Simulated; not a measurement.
The cell is an ordered 8-atom cell of AlB3Sb4 on the zincblende lattice (Pmm2); cell and atoms were relaxed with r2SCAN. The symmetry is Pmm2 (No. 25, orthorhombic); conventional cell a = 3.851 Å, b = 7.799 Å, c = 5.515 Å, 20.71 Å³ an atom. Around B lie 4 Sb at 2.32–2.34 Å; around Sb lie 3 B at 2.27–2.32 Å and 1 Al at 2.60 Å; around B lie 4 Sb at 2.27–2.33 Å; around Sb lie 4 B at 2.33 Å; around Al lie 4 Sb at 2.56–2.60 Å; around Sb lie 2 B at 2.34 Å and 2 Al at 2.56 Å.

```xyz
8
Lattice="3.8511 0.0000 0.0000 0.0000 7.7994 0.0000 0.0000 0.0000 5.5149" Properties=species:S:1:pos:R:3 pbc="T T T"
B     0.0000    5.9880   -0.0046
Sb    1.9255    6.0440    1.2885
B     1.9255    0.0000    2.7287
Sb    0.0000    0.0000    4.0396
B     0.0000    1.8114   -0.0046
Sb    1.9255    1.7553    1.2885
Al    1.9255    3.8997    2.7600
Sb    0.0000    3.8997    4.4484
```

3 runs of the program on this cell differ in the functional (and in the settings that go with it). Levels are in eV from each run's valence top; v1 is the last filled band, c1 the first empty one.

Run A, mean stress -1.0 GPa (compression positive):

| point | v4 | v3 | v2 | v1 | c1 | c2 |
| --- | --- | --- | --- | --- | --- | --- |
| Γ | -1.73 | -0.47 | -0.36 | 0.00 | 0.59 | 1.20 |
| X | -3.73 | -3.63 | -2.56 | -1.64 | 0.87 | 0.94 |
| S | -3.99 | -3.73 | -3.64 | -3.01 | 1.53 | 2.35 |
| Y | -2.48 | -2.04 | -1.16 | -0.08 | 1.34 | 1.69 |

Run B, mean stress +1.2 GPa (compression positive):

| point | v4 | v3 | v2 | v1 | c1 | c2 |
| --- | --- | --- | --- | --- | --- | --- |
| Γ | -1.61 | -0.49 | -0.36 | 0.00 | 0.06 | 0.61 |
| X | -3.42 | -3.37 | -2.40 | -1.51 | 0.36 | 0.43 |
| S | -3.70 | -3.45 | -3.39 | -2.78 | 0.97 | 1.74 |
| Y | -2.35 | -1.97 | -1.11 | -0.06 | 0.74 | 1.07 |

Run C, mean stress 0.0 GPa (compression positive):

| point | v4 | v3 | v2 | v1 | c1 | c2 |
| --- | --- | --- | --- | --- | --- | --- |
| Γ | -1.69 | -0.49 | -0.36 | 0.00 | 0.19 | 0.81 |
| X | -3.62 | -3.55 | -2.51 | -1.60 | 0.55 | 0.55 |
| S | -3.87 | -3.63 | -3.56 | -2.93 | 1.14 | 2.01 |
| Y | -2.46 | -2.04 | -1.14 | -0.08 | 0.92 | 1.27 |

Problem. Match the runs to PBE, r2SCAN, HSE06.

Solution. A is HSE06, B is PBE, C is r2SCAN. In order of the gap: PBE 0.06, r2SCAN 0.19, HSE06 0.59 eV. The stress vanishes for r2SCAN, which relaxed the cell.

Values at 0 K without nuclear motion; spin polarisation is off, and the phase may be a hypothetical one.

Spin-orbit coupling is left out, which matters wherever the heavy atoms make up the band edges.

The program warns that its thresholds are loose for a hybrid's stress.

Gaps or overlaps of about a tenth of an eV are at the limit of these meshes: between the points read a gap can be smaller or closed.

The meshes of the hybrids are coarse, so their gaps aren't converged to the digits shown.

Wall time of the runs with 8 atoms in the input: r2SCAN single point, 22 s; PBE band structure, 26 s; PBE relaxation, 44 s; r2SCAN relaxation, 57 s; HSE06 single point, 2.2 min. They ran on 4 threads of Arm Neoverse V1. Launch command: `dft run input.yaml --threads 4 --pin off --max-ram 6451MiB --backend cpu --events-out ev --progress --plain --runs-dir out`. The times give a sense of scale, and aren't a controlled comparison. The hosts were shared, and the program was a development build.
